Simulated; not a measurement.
**In2SiS5: a bulk modulus from differences**

The cell was found from a proposed guess, not taken from experiment.

Computed with DFT PBE, scalar-relativistic, plane waves, PAW. The final run on the 8-atom cell used 420 eV, a Γ-centred 6×6×4 mesh, 0.02 eV smearing and no spin polarisation.

Space group C2 (No. 5). a = 11.408 Å, b = 5.687 Å, c = 8.297 Å, α = 90.00°, β = 126.94°, γ = 90.00°
```json
{"atom": "In", "site": "4c", "symmetry": "1", "x": "0.9132", "y": "0.4935", "z": "0.2132"}
{"atom": "Si", "site": "2a", "symmetry": "2", "x": "0.0000", "y": "0.9782", "z": "0.0000"}
{"atom": "S", "site": "4c", "symmetry": "1", "x": "0.9078", "y": "0.7921", "z": "0.7299"}
{"atom": "S", "site": "2b", "symmetry": "2", "x": "0.0000", "y": "0.2436", "z": "0.5000"}
{"atom": "S", "site": "4c", "symmetry": "1", "x": "0.6781", "y": "0.7284", "z": "0.0943"}
```

The cell was set to several volumes, with shape and atoms relaxed at each where symmetry leaves them free. Pressure is positive in compression, and energies count from the lowest row.

```tsv
row	V (Å³/atom)	P (GPa)	ΔE (meV/atom)	gap on mesh (eV)
1	23.666	2.77	25.4	1.60
2	24.473	?	?	?
3	25.279	1.20	5.8	1.56
4	26.086	0.57	1.4	1.52
5	26.893	0.00	0.0	1.47
6	27.700	-0.53	1.3	1.41
7	28.507	-1.02	5.3	1.34
8	29.582	-1.62	14.1	1.24
```

Question: Find B = −V·ΔP/ΔV from rows 4 and 6 and from rows 1 and 3, and from the two its slope B′ and its value B0 at zero pressure.

Answer: Rows 4 and 6 give −(26.086 + 27.700)/2 × (-0.53 − (0.57))/(27.700 − 26.086) = 18.3 GPa at a mean pressure of 0.02 GPa. Rows 1 and 3 give −(23.666 + 25.279)/2 × (1.20 − (2.77))/(25.279 − 23.666) = 23.8 GPa at a mean pressure of 1.98 GPa. So B′ = (23.8 − 18.3)/(1.98 − (0.02)) = 2.81 and B0 = 18.3 − 2.81 × (0.02) = 18.2 GPa. A third-order Birch–Murnaghan fit to all the energies gives B0 = 18.5 GPa and B′ = 2.3.

Question: Estimate the pressure and energy of row 2.

Answer: From row 5, V0 = 26.893 × (1 + (0.00)/18.2) = 26.893 Å³/atom. Murnaghan's form P = (B0/B′)·[(V0/V)^B′ − 1] gives (18.2/2.81) × [(26.893/24.473)^2.81 − 1] = 1.97 GPa; the computed pressure is 1.91 GPa, so the estimate is off by +0.06 GPa. The work of compression from row 3, with the mean of the two pressures, gives ΔE = 5.8 + (1.97 + 1.20)/2 × (25.279 − 24.473)/160.2 × 1000 = 13.8 meV/atom (1 eV/Å³ = 160.2 GPa); the computed value is 13.6 meV/atom.

Question: Fit the gap against pressure through the other rows and estimate it at the computed pressure of row 2.

Answer: Over the 7 rows the mean pressure is 0.1957 GPa and the mean gap is 1.449 eV. The sums of products of deviations are S_xx = 13.12 and S_xy = 1.063, so the slope is 1.063/13.12 = 0.08102 (r = 0.94, rms misfit 0.04 eV). At 1.91 GPa the line gives 1.449 + (0.08102) × (1.91 − 0.1957) = 1.59 eV. The computed value is 1.60 eV, so the line is off by -0.01 eV, less than the largest miss among the fitted rows (0.06 eV). The rows follow a line poorly: the gap bends, or the lowest transition changes along the series.

Kohn–Sham gaps at this level usually fall short of measured ones. All volumes keep the k mesh of the relaxed cell. A later test with randomly moved atoms came back to the same energy, though modes that don't fit the test's cell weren't probed.

The network is soft, and it stiffens only slowly under pressure: both estimates of B′ lie below what is usual for close-packed solids. Stiff Si–S and In–S bonds alone would hardly give so low a modulus. This suggests that compression is taken up largely by bending at sulfur and tilting of the coordination polyhedra, though PBE's missing dispersion attraction may also soften the response.

The gap widens from expansion to moderate compression, then stays at 1.60 eV between rows 2 and 1. Shorter bonds push the antibonding conduction states, probably In 5s mixed with S 3p, away from the sulfur-rich valence band. Broader bands, or a change of band edge, probably offset this at the smallest volumes. The linear fit's success at row 2 is therefore largely fortuitous, since the line crosses the curved data near that pressure, and its slope is no constant pressure coefficient. A bulk modulus alone doesn't show which crystal direction yields most.

Wall time of the runs with 8 atoms in the input, where recorded: PBE cell relaxation (2 runs), 51 s to 5.8 min each; PBE fixed-volume relaxation (7 runs), 3.3 to 5.1 min each. They ran on one thread of Arm Neoverse V1. Launch command: `dft run input.yaml --threads 1 --pin off --max-ram 2560MiB --backend cpu --events-out ev --progress --plain --runs-dir out`. This isn't a like-for-like benchmark. The hosts were shared, and the program was a development build.
